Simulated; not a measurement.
## Forms of Cd₄SbO: one energy to predict

These are results of an electronic-structure code, DFT PBE, scalar-relativistic, plane waves, PAW, not measurements. All cells share a 420 eV cutoff and Γ-centred k meshes spaced at most about 0.3 Å⁻¹ (about 0.25 or finer for metals, 2π included). No spin polarisation.

Temperature and zero-point effects are left out. Rows are sorted by volume; energies count from the lowest form computed. Coordination counts Cd or Sb atoms around O (for each partner element, those within 1.25 times its shortest distance or 1.15 times the sum of covalent radii, where it is the nearest in units of that sum or under 1.3; the shortest distance is added where it is long for a bond).

| row | form | source | atoms | coordination | V (Å³/atom) | gap on mesh (eV) | ΔE (meV/atom) |
| --- | --- | --- | --- | --- | --- | --- | --- |
| 1 | F-43m | invented | 6 | O 12 from 3.3 Å | 21.9 | 0 | ? |
| 2 | P4/mmm | invented | 6 | O 8 from 2.7 Å | 23.2 | 0 | 0 |
| 3 | I4/mmm | invented | 6 | O 2 | 28.1 | 0 | 226 |
| 4 | F-43m | invented | 6 | O 4 | 30.2 | 0 | 39 |
| 5 | P-43m | invented | 6 | O 4 | 31.4 | 0 | 30 |

The cell of row 1:

```cif
data_structure
_symmetry_space_group_name_H-M 'F-43m'
_symmetry_Int_Tables_number 216
_cell_length_a 8.0656
_cell_length_b 8.0656
_cell_length_c 8.0656
_cell_angle_alpha 90.000
_cell_angle_beta 90.000
_cell_angle_gamma 90.000
_cell_volume 524.70
loop_
_atom_site_label
_atom_site_type_symbol
_atom_site_symmetry_multiplicity
_atom_site_Wyckoff_symbol
_atom_site_fract_x
_atom_site_fract_y
_atom_site_fract_z
_atom_site_occupancy
Cd1 Cd 16 e 0.37573 0.12427 0.87573 1
Sb1 Sb 4 a 0.00000 0.00000 0.00000 1
O1 O 4 c 0.25000 0.25000 0.25000 1
```

Question: Estimate the missing energy, and say where the row ranks.

Answer: 0.35 eV/atom, which puts it above row 3, the highest in the table. Counting Cd or Sb atoms around O, row 1 has O 12 from 3.3 Å and the lowest form (row 2) has O 8 from 2.7 Å.

An observed structure of this formula, if there is one, may be missing.

These runs have no spin–orbit coupling, which can matter for Sb. Cells relaxed within their symmetry can be saddle points. Some structure types and database cells were kept out of the candidates from the start, so a known form may be missing.
